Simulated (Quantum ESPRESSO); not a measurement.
# BPt: zone-centre phonons under several settings

```xyz
2
Lattice="-1.6113 1.6113 2.2516 1.6113 -1.6113 2.2516 1.6113 1.6113 -2.2516" Properties=species:S:1:pos:R:3 pbc="T T T"
B     0.0000    0.0000    2.2516
Pt    0.0000    0.0000    0.0000
```

The cell was built by a generator and needn't be a form met in nature.

All runs used Quantum ESPRESSO 7.5; potentials JTH 2.0 PBE; k mesh 8 × 8 × 8; relaxed cell; no spin polarisation; cutoff 707 eV; occupations cold, width 0.2 eV.

```tsv
level	volume (Å³/atom)	lowest optical mode without the field (cm⁻¹)
PBE	11.62	302i
PBE+D2	?	?
PBE+D3(BJ)	11.31	243i
rPW86PBE+rVV10	11.96	342i
rev-vdW-DF2	11.56	298i
```

**Question.** What stands in the row left open?

**Answer.** Volume 11.18 Å³/atom; lowest optical mode without the field 220i cm⁻¹.

Values marked i are imaginary: the cell is unstable against those modes at that level, or the meshes are too thin.

Caveats: the mesh is thin for the phonons of a metal; some modes are imaginary; the cell relaxed to another space group than the one typed; pairwise dispersion overbinds metals, which lowers pressure and volume (some runs); the potentials were made for another functional, which shifts forces and pressure (some runs).

For the row left open. Caveat: the k mesh is coarse; the mesh is thin for the phonons of a metal; some modes are imaginary; the cell relaxed to another space group than the one typed; pairwise dispersion overbinds metals, which lowers pressure and volume.

Time and hardware: 5 timed runs behind this took 5.7 to 9.4 min of wall time each (median 6.1 min), on one thread of Arm Neoverse V2. Among them: PBE phonon run, 5.7 min; PBE+D2 phonon run, 5.7 min; rev-vdW-DF2 phonon run, 9.4 min. Each time covers all that its run computed. The hosts were shared, so the times are rough.
